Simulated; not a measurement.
## Structures of BeIr3: which is lowest?

Plane-wave DFT with scalar-relativistic PAW potentials, cutoff 420 eV, Γ-centred meshes chosen by cell and gap, Gaussian smearing with energies taken to zero width. Every cell was relaxed (cell and atoms) in a run of its own, within the symmetry of its start. Functional: PBE.

Relaxed structures (starts from databases or built by putting these elements on another compound's sites):
A. P6_3/mmc, 8 atoms in the computed cell, a = 5.432 Å, c = 4.197 Å; sites (symmetry × multiplicity) Be -6m2 × 2, Ir mm2 × 6; start: built
B. Fm-3m, 4 atoms in the computed cell, a = 6.024 Å; sites (symmetry × multiplicity) Be m-3m × 4, Ir -43m × 8 + m-3m × 4; start: built
C. Pm-3m, 4 atoms in the computed cell, a = 3.778 Å; sites (symmetry × multiplicity) Be m-3m × 1, Ir 4/mm.m × 3; start: built

Rank them by energy. Could pressure change the order?

| structure | group | E − E(lowest) (meV/atom) | V (Å³/atom) | gap on mesh (eV) |
| --- | --- | --- | --- | --- |
| A | P6_3/mmc | 0.0 | 13.41 | 0.00 |
| C | Pm-3m | 4.5 | 13.48 | 0.00 |
| B | Fm-3m | 246 | 13.66 | 0.00 |

A and C are level within the 5 meV/atom that separate runs leave open. The two lowest differ in volume by under 3 %, too little for a first-order estimate of what pressure does to that pair (other pairs aren't weighed here). Other structures may lie lower than all of these, and vibrations aren't counted.

Spin-orbit coupling is left out, which matters for the bands of heavy elements.

Run times: 3 timed runs behind this (PBE cell relaxation; inputs of 4 to 8 atoms) took 15 s to 3 min of wall time each, on one thread of Arm Neoverse V2. Launch command: `dft run input.yaml --threads 1 --pin off --max-ram 2560MiB --backend cpu --events-out ev --progress --plain --runs-dir out`. The hosts were shared, so the times are rough. The program was a development build.
